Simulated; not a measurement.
## Forms of Sn₂GeTe₄: one energy to predict

All numbers below come from an electronic-structure code, DFT PBE, scalar-relativistic, plane waves, PAW. All cells share a 420 eV cutoff and Γ-centred k meshes spaced about 0.3 Å⁻¹ or finer (0.25 for metals, 2π included). No spin polarisation.

All energies are static (0 K, no zero-point motion). Rows are sorted by volume; energies count from the lowest form computed. Coordination counts Ge or Te atoms around Sn (for each partner element, those within 1.25 times its shortest distance or 1.15 times the sum of covalent radii, where it is the nearest in units of that sum or under 1.3; a plus sign parts groups by distance over the sum of covalent radii). The table shows 5 of 6 forms computed.

| row | form | source | atoms | coordination | V (Å³/atom) | gap on mesh (eV) | ΔE (meV/atom) |
| --- | --- | --- | --- | --- | --- | --- | --- |
| 1 | R-3m | invented | 7 | Sn 6 | 31.4 | 0 | 0 |
| 2 | R3m | invented | 7 | Sn 6 | 31.5 | 0 | 5 |
| 3 | P-3m1 | invented | 7 | Sn 3+3 | 32.1 | 0 | 42 |
| 4 | C2/m | invented | 7 | Sn 6 | 32.2 | 0 | ? |
| 5 | spinel type, Fd-3m | invented | 14 | Sn 6 | 35.3 | 0 | 58 |

The cell of row 4:

Space group C2/m (No. 12). a = 16.051 Å, b = 4.216 Å, c = 7.459 Å, α = 90.00°, β = 116.90°, γ = 90.00°
```tsv
atom	site	symmetry	x	y	z
Sn	4i	m	0.2570	0.0000	0.2769
Ge	2a	2/m	0.0000	0.0000	0.0000
Te	4i	m	0.3843	0.5000	0.5546
Te	4i	m	0.3778	0.0000	0.0382
```

Task: Estimate the missing energy, and say where the row ranks.

Result: 21 meV/atom, which puts it above row 2 and below row 3. Counting Ge or Te atoms around Sn, row 4 and the lowest form (row 1) both have Sn 6.

An observed structure of this formula, if there is one, may be missing.

The k mesh leaves some 4 meV/atom of noise in the energy of each metallic cell. No dispersion correction is applied, so the spacing and binding between layers, chains or molecules are poorly described (R-3m, R3m, P-3m1), and this can change margins and order among such cells. These runs have no spin–orbit coupling, which can matter for Te. Cells relaxed within their symmetry can be saddle points. Some candidate types were left out of the draw beforehand, so a known form may be missing.

Run times: 12 of the runs behind this (PBE cell relaxation; inputs of 7 to 14 atoms) needed 52 s to 20 min of wall time each (median 4 min), on 1 to 4 threads of Intel Xeon at 2.7 GHz. Launch command of the longest: `dft run input.yaml --threads 1 --pin off --max-ram 2560MiB --backend cpu --events-out ev --progress --plain --runs-dir out`. The hosts were shared with other jobs. The program was a development build.
